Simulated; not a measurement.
## Lu₅N: competing structures

Level of theory: DFT PBE, scalar-relativistic, plane waves, PAW. Settings: cutoff 420 eV, Γ-centred meshes spaced at most about 0.3 Å⁻¹, and about 0.25 Å⁻¹ or finer for metals (2π included), Gaussian smearing. No spin polarisation.

Formation energies are uncorrected and refer to the elements' standard structures at the same level (N₂ as a molecule).

Temperature and zero-point effects are left out. The comparison covers the computed candidates alone.

Invented guesses were relaxed alike, and ends that match in structure were merged. ΔE counts from the first row. Coordination counts Lu atoms around N (those within 1.25 times the shortest such distance or 1.15 times the sum of covalent radii, 1.27 where that leaves under three; a plus sign parts nearer from farther groups; the shortest distance is added where it exceeds 1.18 times the sum of covalent radii). The ends were matched against large subsets of the Crystallography Open Database and the Materials Project, so a missing match doesn't prove that a structure is unreported.

| # | reached from | type and space group | atoms | Å³/atom | coordination | ΔE (meV/atom) | gap on mesh (eV) | in databases |
| --- | --- | --- | --- | --- | --- | --- | --- | --- |
| 1 | random cell | P6/mmm (No. 191) | 6 | 25.1 | N 2+12 | 0 | 0.00 | no match |
| 2 | random cell | P6/mmm (No. 191) | 6 | 30.0 | N 6 | 174 | 0.00 | no match |
| 3 | DyCu5 type (F-43m) | F-43m (No. 216) | 6 | 27.9 | N 16 from 3.6 Å | 303 | 0.00 | no match |
| 4 | HoNi5 type (P6/mmm) | P6/mmm (No. 191) | 6 | 30.6 | N 6+12 from 3.5 Å | 575 | 0.00 | no match |

The lowest: Space group P6/mmm (No. 191), hexagonal, a = 5.457 Å, c = 5.839 Å. Around Lu on a site of symmetry 3m lie 2 Lu at 2.90–2.94 Å, 3 Lu at 3.15 Å, 3 Lu at 3.47 Å and 3 N at 3.48 Å; Lu on a site of symmetry 6/mmm is surrounded by 2 N at 2.92 Å and 12 Lu at 3.47 Å; N has 2 Lu at 2.92 Å and 12 Lu at 3.48 Å. Its energy over the elements is +0.84 eV/atom. The separate elements lie lower, so it is unstable against them. An observed structure of this formula, if there is one, may be missing.

```
Lu N
1.0
     5.45716    0.00000    0.00000
    -2.72858    4.72604    0.00000
     0.00000    0.00000    5.83907
Lu N
5 1
Direct
  0.33333 0.66667 0.75188
  0.66667 0.33333 0.75188
  0.66667 0.33333 0.24812
  0.33333 0.66667 0.24812
  0.00000 0.00000 0.00000
  0.00000 0.00000 0.50000
```

The second: Space group P6/mmm (No. 191), hexagonal, a = 5.881 Å, c = 6.019 Å. Lu on a site of symmetry mmm has 2 N at 2.94 Å, 4 Lu at 2.94 Å and 4 Lu at 3.46 Å; Lu on a site of symmetry -6m2 is surrounded by 9 Lu at 3.40–3.46 Å; N is surrounded by 6 Lu at 2.94 Å. Counting Lu atoms around N, the first has N 2+12 and the second has N 6. Cells relaxed within their symmetry can be saddle points.

```cif
data_structure
_symmetry_space_group_name_H-M 'P6/mmm'
_symmetry_Int_Tables_number 191
_cell_length_a 5.8809
_cell_length_b 5.8809
_cell_length_c 6.0194
_cell_angle_alpha 90.000
_cell_angle_beta 90.000
_cell_angle_gamma 120.000
_cell_volume 180.29
loop_
_atom_site_label
_atom_site_type_symbol
_atom_site_symmetry_multiplicity
_atom_site_Wyckoff_symbol
_atom_site_fract_x
_atom_site_fract_y
_atom_site_fract_z
_atom_site_occupancy
Lu1 Lu 3 f 0.50000 0.00000 0.00000 1
Lu2 Lu 2 d 0.33333 0.66667 0.50000 1
N1 N 1 a 0.00000 0.00000 0.00000 1
```

Some structure types and database cells were kept out of the candidates from the start, so a known form may be missing.
